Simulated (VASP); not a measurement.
**A VASP 6.6.1 single-point calculation on GeSe**

INCAR

```
PREC = Accurate
LASPH = .TRUE.
LWAVE = .FALSE.
NBANDS = 17
ENCUT = 520
NELM = 90
IBRION = -1
EDIFF = 1E-7
NSW = 0
GGA = PE
LREAL = .FALSE.
LCHARG = .FALSE.
ISIF = 2
SIGMA = 0.02
ISMEAR = -1
```

KPOINTS

```
KPOINTS created by Atomic Simulation Environment
0
Gamma
12 12 12
0 0 0
```

POSCAR

```
Ge Se
 1.0000000000000000
     0.0000000000000000    2.8108905653999998    2.7265638485000001
     2.8108905653999998    0.0000000000000000    2.7265638485000001
     2.8108905653999998    2.8108905653999998    0.0000000000000000
 Ge  Se
   1   1
Cartesian
  0.0000000000000000  0.0000000000000000  0.0000000000000000
  2.8108905653999994  2.8108905653999994  2.7265638485000001
```

The recommended PBE PAW datasets give the neutral cell 20 valence electrons.

Command

```
mpirun -np 1 vasp_std
```

OSZICAR

```
N       E                     dE             d eps       ncg     rms          rms(c)
DAV:   1     0.117315742013E+03    0.11732E+03   -0.10051E+04  6103   0.247E+03
DAV:   2     0.577863988258E+01   -0.11154E+03   -0.10722E+03  6097   0.462E+02
DAV:   3    -0.812876250541E+01   -0.13907E+02   -0.13795E+02  6500   0.101E+02
DAV:   4    -0.848107744134E+01   -0.35231E+00   -0.35200E+00  6836   0.160E+01
DAV:   5    -0.848556318443E+01   -0.44857E-02   -0.44854E-02  6859   0.216E+00    0.326E+00
DAV:   6    -0.840418954768E+01    0.81374E-01   -0.20482E-01  8296   0.295E+00    0.198E+00
DAV:   7    -0.840547769845E+01   -0.12882E-02   -0.41164E-02  6194   0.103E+00    0.886E-01
DAV:   8    -0.840724761315E+01   -0.17699E-02   -0.51646E-03  7347   0.836E-01    0.948E-02
DAV:   9    -0.840718822226E+01    0.59391E-04   -0.65585E-04  7820   0.346E-01    0.357E-02
DAV:  10    -0.840721736675E+01   -0.29144E-04   -0.82444E-05  6682   0.620E-02    0.105E-02
DAV:  11    -0.840721918213E+01   -0.18154E-05   -0.20052E-05  7792   0.630E-02    0.281E-03
DAV:  12    -0.840721911457E+01    0.67559E-07   -0.12074E-06  7025   0.933E-03    0.191E-03
DAV:  13    -0.840721888486E+01    0.22971E-06   -0.13256E-07  5636   0.490E-03    0.595E-04
DAV:  14    -0.840721884132E+01    0.43536E-07   -0.26481E-08  3301   0.924E-04
   1 F= -.84072188E+01 E0= -.84072182E+01  d E =-.123736E-05
```

Standard output (part)

```
POSCAR found type information on POSCAR GeSe
 POSCAR found :  2 types and       2 ions
 LDA part: xc-table for (Slater+PW92), standard interpolation
 POSCAR, INCAR and KPOINTS ok, starting setup
 WAVECAR not read
 entering main loop
```

From OUTCAR

```
k-points           NKPTS =    163   k-points in BZ     NKDIM =    163   number of bands    NBANDS=     17

   NELECT =      20.0000    total number of electrons

   dimension x,y,z NGX =    30 NGY =   30 NGZ =   30
   dimension x,y,z NGXF=    60 NGYF=   60 NGZF=   60

  energy-cutoff  :      520.00
  volume of cell :       43.09
      direct lattice vectors                 reciprocal lattice vectors
     0.000000000  2.810890565  2.726563849    -0.177879568  0.177879568  0.183380998
     2.810890565  0.000000000  2.726563849     0.177879568 -0.177879568  0.183380998
     2.810890565  2.810890565  0.000000000     0.177879568  0.177879568 -0.183380998

 k-points in reciprocal lattice and weights: KPOINTS created by Atomic Simulation Env
   0.00000000  0.00000000  0.00000000       0.001
   0.08333333  0.00000000  0.00000000       0.005
   0.16666667  0.00000000  0.00000000       0.005
   0.25000000  0.00000000  0.00000000       0.005
   0.33333333  0.00000000  0.00000000       0.005
   0.41666667  0.00000000  0.00000000       0.005
   0.50000000  0.00000000  0.00000000       0.002
   0.08333333  0.08333333  0.00000000       0.001
   ...

 E-fermi :   5.6984

 k-point     1 :       0.0000    0.0000    0.0000
  band No.  band energies     occupation
      1     -19.5901      2.00000
      2     -19.5865      2.00000
      3     -19.5795      2.00000
      4     -19.5783      2.00000
      5     -19.5783      2.00000
      6      -9.5928      2.00000
      7       0.2134      2.00000
      8       2.8999      2.00000
      9       3.2901      2.00000
     10       3.2901      2.00000
     11       9.4484      0.00000
     12       9.4484      0.00000
     13      10.3388      0.00000
     14      11.4087      0.00000
     15      11.4087      0.00000
     16      11.6877      0.00000
     17      13.7138      0.00000

 k-point     2 :       0.0833    0.0000    0.0000
  band No.  band energies     occupation
      1     -19.5902      2.00000
      2     -19.5863      2.00000
      3     -19.5797      2.00000
      4     -19.5781      2.00000
      5     -19.5780      2.00000
      6      -9.5208      2.00000
      7      -0.2008      2.00000
      8       2.9960      2.00000
      9       3.2829      2.00000
     10       3.4961      2.00000
     11       9.0439      0.00000
     12       9.0553      0.00000
     13       9.8736      0.00000
     14      11.4720      0.00000
     15      11.6157      0.00000
     16      11.8126      0.00000
     17      14.2855      0.00000

 k-point     3 :       0.1667    0.0000    0.0000
  band No.  band energies     occupation
      1     -19.5905      2.00000
      2     -19.5860      2.00000
      3     -19.5802      2.00000
      4     -19.5775      2.00000
      5     -19.5771      2.00000
      6      -9.3101      2.00000
      7      -1.1079      2.00000
      8       3.0820      2.00000
      9       3.2704      2.00000
     10       3.9979      2.00000
     11       8.2234      0.00000
     12       8.2388      0.00000
     13       8.9593      0.00000
     14      11.6223      0.00000
     15      12.1908      0.00000
     16      12.3037      0.00000
     17      15.6408      0.00000

 ...

  Total        0.4326892      0.4326892      2.0381157      0.0000000      0.0000000      0.0000000
  in kB       16.0898915     16.0898915     75.7889477      0.0000000      0.0000000      0.0000000
  external PRESSURE =      35.9895769 kB  Pullay stress =       0.0000000 kB

 POSITION                                       TOTAL-FORCE (eV/Angst)
 -----------------------------------------------------------------------------------
      0.00000      0.00000      0.00000         0.000000      0.000000      0.000000
      2.81089      2.81089      2.72656         0.000000      0.000000     -0.000000
 -----------------------------------------------------------------------------------
    total drift:                               -0.000000      0.000000      0.000000

  FREE ENERGIE OF THE ION-ELECTRON SYSTEM (eV)
  ---------------------------------------------------
  free  energy   TOTEN  =        -8.4072188413 eV

  energy  without entropy=       -8.4072176040  energy(sigma->0) =       -8.40721822
```

It converged. Results: gap between bands v and c on the k mesh 0.29 eV; least direct gap on the k mesh 0.29 eV; pressure 3.6 GPa. Band v is the last that the valence electrons fill when counted band by band, and c is the next.

On sound settings PBE gives a gap of 0.29 eV on its mesh and a pressure of 3.6 GPa for the intended cell.

The run took about 2 min on one core of a shared host (Intel Xeon Platinum 8488C) and held 0.26 GiB at most.
